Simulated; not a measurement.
Computed with DFT PBE, scalar-relativistic, plane waves, PAW. All cells share a 420 eV cutoff and Γ-centred k meshes spaced about 0.3 Å⁻¹ or finer (0.25 for metals, 2π included). No spin polarisation.

A search for Hf2Pd2Se2Br2O3 relaxed 30 candidates briefly (elements ordered on the sites of database types and random cells on Wyckoff sites, of up to 22 atoms) and refined the best few, then tested the leader with random kicks.

Energies over the elements count from the elements' standard structures at the same level (O₂ as a molecule), with no fitted energy shifts. The references include crystalline Br.

**Question.** What did the search find?

**Answer.** Space group Cm (No. 8), monoclinic, a = 15.354 Å, b = 3.419 Å, c = 13.208 Å, β = 107.6°. Around Hf on its first site lie 2 O at 1.97 Å, 1 O at 2.13 Å, 1 Se at 2.76 Å and 2 Br at 2.82 Å; Pd on its first site has 2 O at 2.23 Å, 2 Se at 2.41 Å, 1 Pd at 3.20 Å and 2 Hf at 3.33 Å; around Se on its first site lie 2 Pd at 2.42 Å and 1 Hf at 2.76 Å; Br on its first site has 2 Hf at 2.82 Å, 1 Hf at 3.06 Å and 3 O at 3.21–3.22 Å; O on its first site has 1 Hf at 1.87 Å and 2 Pd at 2.23 Å; 6 more sites not described. It came from an ordering on the Dy5S7 type (Cm). The next of the refined candidates lies 146 meV/atom higher. Its energy over the elements is −1.545 eV/atom, and it has a gap of 0.84 eV on the mesh. Its phonons weren't computed. With its atoms moved at random it came back. A second, independent search ended 122 meV/atom higher, in P-3m1 (No. 164).

```cif
data_structure
_symmetry_space_group_name_H-M 'Cm'
_symmetry_Int_Tables_number 8
_cell_length_a 15.3544
_cell_length_b 3.4194
_cell_length_c 13.2076
_cell_angle_alpha 90.000
_cell_angle_beta 107.626
_cell_angle_gamma 90.000
_cell_volume 660.89
loop_
_atom_site_label
_atom_site_type_symbol
_atom_site_symmetry_multiplicity
_atom_site_Wyckoff_symbol
_atom_site_fract_x
_atom_site_fract_y
_atom_site_fract_z
_atom_site_occupancy
Hf1 Hf 2 a 0.44514 0.50000 0.06144 1
Hf2 Hf 2 a 0.10628 0.50000 0.28309 1
Pd1 Pd 2 a 0.17920 0.00000 0.50964 1
Pd2 Pd 2 a 0.32286 0.00000 0.74307 1
Se1 Se 2 a 0.42232 0.50000 0.84565 1
Se2 Se 2 a 0.28991 0.50000 0.58800 1
Br1 Br 2 a 0.08645 0.50000 0.04520 1
Br2 Br 2 a 0.24604 0.00000 0.28651 1
O1 O 2 a 0.09701 0.50000 0.42127 1
O2 O 2 a 0.38554 0.00000 0.07302 1
O3 O 2 a 0.03094 0.00000 0.22169 1
```

It is the lowest that this search found, not a proven ground state; larger cells weren't tried, and a mixture of other phases may lie lower. No dispersion correction is applied, so the spacing and binding between layers, chains or molecules are poorly described. Spin–orbit coupling, which can matter for Hf, is left out. Kohn–Sham gaps at this level usually fall short of measured ones. The reference forms of Br and Se are held partly by dispersion forces, which this level lacks. The runs of the search kept here took about 950 CPU minutes on Intel(R) Xeon(R) 6975P-C (Granite Rapids), a shared host. Some structure types and database cells were kept out of the candidates from the start, so a known form may be missing.
